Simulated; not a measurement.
Sm3O polymorphs, one row open

All numbers below come from an electronic-structure code, DFT PBE, scalar-relativistic, plane waves, PAW, and for the lanthanide a 4f-in-core norm-conserving potential. All cells share a 690 eV cutoff and Γ-centred k meshes spaced at most about 0.3 Å⁻¹ (about 0.25 or finer for metals, 2π included). No spin polarisation.

All energies are static (0 K, no zero-point motion). Rows are sorted by volume; energies count from the lowest form computed. Coordination counts Sm atoms around O (those within 1.25 times the shortest such distance or 1.15 times the sum of covalent radii, 1.27 where that leaves under three; a plus sign parts nearer from farther groups; the shortest distance is added where it exceeds 1.18 times the sum of covalent radii).

```
row                     form    source  atoms      coordination  V (Å³/atom)  gap on mesh (eV)  ΔE (meV/atom)
  1                    Pm-3m  invented      4   O 12 from 3.2 Å         23.9                 0            110
  2                    Im-3m  invented      4               O 6         24.2                 0              ?
  3  BiF3 (D0_3) type, Fm-3m  invented      4  O 8+6 from 3.2 Å         25.4                 0            337
  4                   I4/mmm  invented      4               O 4         26.4                 0              0
  5                   P6/mmm  invented      4               O 6         26.6                 0            158
```

The cell of row 2:

```yaml
crystal:
  lattice:
    - [-2.89065, 2.89065, 2.89065]
    - [2.89065, -2.89065, 2.89065]
    - [2.89065, 2.89065, -2.89065]
  atoms:
    - { symbol: Sm, position: [0.00000, 0.50000, 0.50000] }
    - { symbol: Sm, position: [0.50000, 0.00000, 0.50000] }
    - { symbol: Sm, position: [0.50000, 0.50000, 0.00000] }
    - { symbol: O, position: [0.00000, 0.00000, 0.00000] }
```

Task: Estimate the missing energy, and say where the row ranks.

Result: 77 meV/atom, which puts it above row 4 and below row 1. Counting Sm atoms around O, row 2 has O 6 and the lowest form (row 4) has O 4.

An observed structure of this formula, if there is one, may be missing.

In I4/mmm, Im-3m, Pm-3m, P6/mmm, Fm-3m an odd number of valence electrons (the lanthanide is held trivalent, its 4f shell in the core) allows no gap without spin; another valence of the lanthanide, a larger cell or a magnetic state could open one. Cells relaxed within their symmetry can be saddle points. Some types were kept out of the candidates beforehand, so the set may lack a known form.

The lanthanide is trivalent by construction, without f bands, f moments or other valences.
